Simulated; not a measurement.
Input and command of a calculation (plane waves; scalar-relativistic PAW potentials unless the input names others):

```yaml
crystal:
  lattice:
    - [3.159580111, 0.0, 0.0]
    - [-1.5797900555, 2.7362766414, 0.0]
    - [0.0, 0.0, 34.0]
  atoms:
    - { symbol: Zr, position: [0.3333333333, 0.6666666667, 0.5410098232] }
    - { symbol: Zr, position: [0.6666666667, 0.3333333333, 0.4589901768] }
    - { symbol: C, position: [0.0, 0.0, 0.5] }
    - { symbol: O, position: [0.6666666667, 0.3333333333, 0.5681959499] }
    - { symbol: O, position: [0.3333333333, 0.6666666667, 0.4318040501] }
  periodic: [true, true, false]
basis:
  ecutwfc: "120 eV"
kpoints:
  mp_grid: { grid: [9, 9, 1] }
hamiltonian:
  xc: pbe
  dispersion: d3bj
scf:
  occupations: { method: gaussian, width: 0.02 }
  max_iter: 60
output:
  forces: true
  eigenvalues: true
  stress: true
relax:
  adjacent_minimum: "off"
  f_tol: 0.01
  max_steps: 40
```

```bash
dft run input.yaml --threads 1 --pin off --max-ram 3072MiB --backend cpu --events-out ev --progress --plain --runs-dir out
```

Abridged log:
```
Warning: output.stress: scf.convergence.dr2_threshold = 1e-7 eV (the SCF's general default) is looser than the 5e-10 eV advised for a printed stress (1e-10 eV for each atom of the cell: 5). ...
The last accepted step is kept in <dir> (removed where the run ends without a failure and the disk answers)
Pseudopotentials: kind: paw
Pseudopotential: Zr, paw, valence charge 12, recommended cutoff 420 eV (normal)
Pseudopotential: C, paw, valence charge 4, recommended cutoff 420 eV (normal)
Pseudopotential: O, paw, valence charge 6, recommended cutoff 420 eV (normal)
Functional definition: PBE
Crystal: 5 atoms, lattice volume = 293.946 Å³
Basis set: ecut = 120 eV, 859 PW (Γ), exchange–correlation on 24×24×250 points (8 copies of the dense FFT grid, shifted against one another)
Bands: 25, of which v1, the nominal top of the filled ones, is band 20 counted from 1 (19 counted from 0)
Symmetry: 12 space group operations
Space group: P-3m1 (ITA 164), of the structure as read, at distance tolerance 6.6e-5 Å
k-points: 12 of 81
Initial density: superposition of atomic densities (neutral atoms: chi_scale 0, normalization atom), corrected by the library's trained network
Initial wavefunctions: pseudopotential atomic-orbital guess
Functional: x = pbe(κ = 0.804, μ = 0.21951497), c = pbe(β = 0.06672455)
SCF iter   1: F=—  HF=-9668.218406 eV  |F-HF|=—  |Δ(HF+E_count)|=         —  Δρ=1.80e-1  dr2=6.24e1  ethr=1.77e-3  ⟨swp⟩=12.5  Hψ=2185  notcnv=0
SCF iter   2: F=—  HF=-9646.272574 eV  |F-HF|=—  |Δ(HF+E_count)|=    2.19e1  Δρ=6.50e-2  dr2=1.16e1  ethr=1.77e-3  ⟨swp⟩=5.8  Hψ=1157  notcnv=0  defer=12
SCF iter   3: F=—  HF=-9643.054662 eV  |F-HF|=—  |Δ(HF+E_count)|=    3.22e0  Δρ=1.89e-2  dr2=3.17e0  ethr=1.77e-3  ⟨swp⟩=5.2  Hψ=901  notcnv=0  defer=11
SCF iter   4: F=—  HF=-9642.443074 eV  |F-HF|=—  |Δ(HF+E_count)|=   6.12e-1  Δρ=6.61e-3  dr2=3.52e-1  ethr=1.77e-3  ⟨swp⟩=5.9  Hψ=973  notcnv=0  defer=11
SCF iter   5: F=—  HF=-9642.365547 eV  |F-HF|=—  |Δ(HF+E_count)|=   7.75e-2  Δρ=1.97e-3  dr2=4.18e-2  ethr=8.79e-4  ⟨swp⟩=3.3  Hψ=661  notcnv=0  defer=12
SCF iter   6: F=—  HF=-9642.359028 eV  |F-HF|=—  |Δ(HF+E_count)|=   6.52e-3  Δρ=5.39e-4  dr2=1.96e-3  ethr=1.05e-4  ⟨swp⟩=3.2  Hψ=636  notcnv=0  defer=12
SCF iter   7: F=—  HF=-9642.354900 eV  |F-HF|=—  |Δ(HF+E_count)|=   4.13e-3  Δρ=1.71e-4  dr2=5.54e-5  ethr=4.91e-6  ⟨swp⟩=3.5  Hψ=698  notcnv=0  defer=12
SCF iter   8: F=—  HF=-9642.355071 eV  |F-HF|=—  |Δ(HF+E_count)|=   1.71e-4  Δρ=3.75e-5  dr2=2.84e-6  ethr=1.39e-7  ⟨swp⟩=3.2  Hψ=673  notcnv=0  defer=12
   ...
SCF iter   2: F=—  HF=-9647.122832 eV  |F-HF|=—  |Δ(HF+E_count)|=   2.34e-4  Δρ=1.78e-4  dr2=2.25e-4  ethr=1.13e-6  ⟨swp⟩=3.0  Hψ=710  notcnv=0
SCF iter   3: F=—  HF=-9647.122792 eV  |F-HF|=—  |Δ(HF+E_count)|=   3.94e-5  Δρ=6.11e-5  dr2=4.50e-5  ethr=5.63e-7  ⟨swp⟩=2.5  Hψ=533  notcnv=0
SCF iter   4: F=—  HF=-9647.125865 eV  |F-HF|=—  |Δ(HF+E_count)|=   3.07e-3  Δρ=5.26e-5  dr2=3.62e-5  ethr=1.13e-7  ⟨swp⟩=3.2  Hψ=653  notcnv=0
SCF iter   5: F=—  HF=-9647.125863 eV  |F-HF|=—  |Δ(HF+E_count)|=   1.60e-6  Δρ=3.27e-5  dr2=6.22e-6  ethr=9.05e-8  ⟨swp⟩=3.1  Hψ=558  notcnv=0
SCF iter   6: F=—  HF=-9647.125867 eV  |F-HF|=—  |Δ(HF+E_count)|=   3.76e-6  Δρ=2.02e-5  dr2=2.46e-6  ethr=1.55e-8  ⟨swp⟩=3.1  Hψ=617  notcnv=0
SCF iter   7: F=—  HF=-9647.125867 eV  |F-HF|=—  |Δ(HF+E_count)|=   3.99e-7  Δρ=1.47e-5  dr2=9.08e-7  ethr=6.15e-9  ⟨swp⟩=2.2  Hψ=392  notcnv=0
SCF iter   8: F=—  HF=-9647.125867 eV  |F-HF|=—  |Δ(HF+E_count)|=   7.48e-8  Δρ=6.06e-6  dr2=1.40e-7  ethr=2.27e-9  ⟨swp⟩=3.1  Hψ=543  notcnv=0
SCF iter   9: F=-9647.125867 eV  HF=-9647.125867 eV  |F-HF|=3.49e-8  |Δ(HF+E_count)|=   4.69e-8  Δρ=3.89e-6  dr2=6.27e-8  ethr=2.50e-10  ⟨swp⟩=10.2  Hψ=1493  notcnv=0
SCF 11 converged in 9 iterations: F = -9647.125867 eV  dr2 = 6.27e-8
relax step  11: F+E_penalty+E_count = -9647.12586736 eV  Δ(F+E_penalty+E_count) = -3.798e-5 eV  max|allowed force component| = 4.675e-3 eV/Å  Δτ_max = 0.0021 Å  (9 SCF iters, accepted)
SCF converged after 9 iterations
Free energy (F): -9647.125867 eV
Harris-Foulkes:  -9647.125867 eV  (|F-HF|=3.49e-8)
Internal energy: -9647.124384 eV  (E = F + TS)
E sigma→0 (E₀):  -9647.125126 eV
Entropy (-TS):   -0.001484 eV (-0.297 meV/atom)
Fermi energy:    -9.113310 eV
  E_disp       = -1.037856  (pairwise vdW)
--- Forces (eV/Å), atoms counted from 1 ---
  atom   1  Zr     0.00000000     0.00000000    -0.00467522
  atom   2  Zr     0.00000000     0.00000000     0.00467522
  atom   3  C      0.00000000     0.00000000     0.00000000
  atom   4  O      0.00000000     0.00000000     0.00183523
  atom   5  O      0.00000000     0.00000000    -0.00183523
--- 2D stress c σ (N/m, compression-positive) ---
       25.141596       0.000000       0.000000
        0.000000      25.141596       0.000000
        0.000000       0.000000       0.000000
  P = ½ c Tr σ = 25.1416 N/m
--- Relaxed structure (11 steps of the walk, 10 accepted, 0 SCFs on fresh bases) ---
  F+E_penalty+E_count = -9647.12586736 eV   max|allowed force component| = 4.675e-3 eV/Å
  cell:  # Å, volume = 293.9465 Å³
    - [3.15958011, 0.0, 0.0]
    - [-1.57979005, 2.73627664, 0.0]
    - [0.0, 0.0, 34.0]
  atoms:
    - { symbol: Zr, position: [0.33333333, 0.66666666, 0.54724265] }
    - { symbol: Zr, position: [0.66666666, 0.33333333, 0.45275734] }
    - { symbol: C, position: [0.0, 0.0, 0.5] }
    - { symbol: O, position: [0.66666666, 0.33333333, 0.59293782] }
    - { symbol: O, position: [0.33333333, 0.66666666, 0.40706217] }
```

Problem. What is wrong with this input?

Solution. The fault is a cutoff far too low (basis.ecutwfc: 420 → "120 eV", the first being the value of the sound run). Setting it back cures it. The log, from which this was withheld above, says: «Warning: basis.ecutwfc = 120 eV is below the records' recommended 420 eV, and the density's cutoff is lower with it unless basis.ecutrho_ratio is high enough to keep the records' density cutoff: compare with a run at a higher cutoff» The run converged all the same, with an energy at zero smearing 22.6 eV/atom above the reference's, largest force 0.005 eV/Å, no gap on the mesh, so convergence alone doesn't show that an input is right. A reference run from the same start on usual settings converged, and the end of its own relaxation has largest force 0.002 eV/Å, gap on the mesh 0.60 eV.

Time and hardware: of two timed runs behind this (inputs of 5 atoms), the shorter took 14 s of wall time and the longer 38 s, on one thread (processor not recorded). Of these: PBE+D3(BJ) relaxation, 38 s. The program was a development build.
